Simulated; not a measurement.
## CeAs in the WC-type structure

Computed with an electronic-structure code (plane waves, PAW, 420 eV cutoff): PBE+U (U_eff = 5 eV on Ce 4f), scalar-relativistic, collinear spin, 8×8×8 k-mesh, Gaussian smearing of 0.05 eV. The datasets are the program's generated set soft_2.

```yaml
crystal:
  lattice:
    - [4.21322, 0.00000, 0.00000]
    - [-2.10661, 3.64876, 0.00000]
    - [0.00000, 0.00000, 3.83500]
  atoms:
    - { symbol: Ce, position: [0.00000, 0.00000, 0.00000] }
    - { symbol: As, position: [0.66667, 0.33333, 0.50000] }
```

The start was a prototype's sites filled with these elements. The Crystallography Open Database lists the compound in space group Fm-3m (rock salt), so this is a trial structure.

Magnetic state: ferromagnetic, site spin moments Ce 1.00 μB.

The cell is relaxed to zero pressure at this level.

Path: Γ–M–K–Γ–A–L–H–A | L–M | H–K, with Γ = (0.000, 0.000, 0.000), M = (0.500, 0.000, 0.000), K = (0.333, 0.333, 0.000), A = (0.000, 0.000, 0.500), L = (0.500, 0.000, 0.500), H = (0.333, 0.333, 0.500) in reciprocal vectors of the calculation's cell.

Bands as a text map, energy in eV from the Fermi level (dashes), each leg drawn with the same width, + spin up, o spin down, # both:
```
  3.71 |######   #o#####o+#####ooo#   +++o          +#++     ###o     + ###
  3.43 |#ooo#####o#######o#oo#o##oooooooo#ooooooooooo#oooooooooo###oooo####
  3.14 |###o########+++####o###+###+#########################+++######++#++
  2.86 |++##+#++++####++#++#++#+######+##++++++++++++##+##+++###++++++#++#+
  2.57 |+#++#++  +++####+o#+#++#++++++#+++++++++++++++###++++++++  ++++oo+#
  2.29 |o+  +       +#ooo++ +o#+o#    +#              ++               + oo
  2.00 |+             +++    +  #o    o                #                +++
  1.71 |             o#         ##oooo+    ooooooooo    #ooooo     ooo   ##
  1.43 |            o+ #          +++#    #+++++++++    #+++++o    +++###  
  1.14 |           o+   o      #      #oo#          #o o      +            
  0.86 |+         o+    +    +#        ++            +#+       o           
  0.57 |o#       o+      o  #o                                 +o          
  0.29 |  #ooo  o+       +o#                                    +          
  0.00 |ooo#++#o+---------++oo-----------------------------------#o--------
 -0.29 |+++ ####o        +o ++o                  ##             +###       
 -0.57 |    ###++#     +#o    +   o##o         ##  ##   o#      o + #      
 -0.86 |  ##   oo######o ###   o###  ##       #      ####      #o#o  #   ##
 -1.14 |##         #    #   ####       #     #         #      ##+       #  
 -1.43 | #          #  #    #           #o  #                ##       #    
 -1.71 |  #          ##    o    #        ###          #   ###          # ##
 -2.00 |   o               +               ##             #          o# #  
 -2.29 |   +        ++++  #      +           # o#### #             ##+ #o++
 -2.57 |++++#+++++++oooo+#+++++++o++++++++#####+++++#+++++###+++++++++#++oo
 -2.86 |     #o  oo#++++#+       +      ##     ##  # #      +###    o#   ++
 -3.14 |      +##++               #    #         ##   #         ####+      
 -3.43 |                           o  #                #                   
 -3.71 |                           +##                  ##                 
 -4.00 |                                                                   
        Γ      M      K      Γ      A      L      H      AL       MH      K
```

(1) By these bands, is it a metal or an insulator, and if it has a gap, where are the band edges on this path?

Answer:

(1) A metal: bands cross the Fermi level.

Formal charges Ce³⁺, As³⁻ leave Ce³⁺ with an open 4f¹ shell. The run still finds no gap: within 0.1 eV of the Fermi level the projected states are 75 % Ce 5d, 21 % As 4p.

With a Hubbard U or exact exchange the result depends on the state in which the open shell ends, and a lower one can't be excluded. These numbers lack spin–orbit coupling. The order of the orbitals lowers the symmetry: the run keeps 6 of the 12 point operations that the cell and its moments have. Site moments are of spin, integrated over atomic spheres.

The open shells may stand above their lowest state, and forces and pressures are less sure for it.

The run behind this (2 atoms in its input, 2 SCF iterations) needed 52 s of wall time on 2 threads of Arm Neoverse V2, with a peak memory of 0.76 GiB. Command: `dft run input.yaml --threads 2 --pin off --max-ram 2662MiB --backend cpu --events-out ev --progress --plain --runs-dir out`. The host was shared, so the time is rough. The program was a development build.
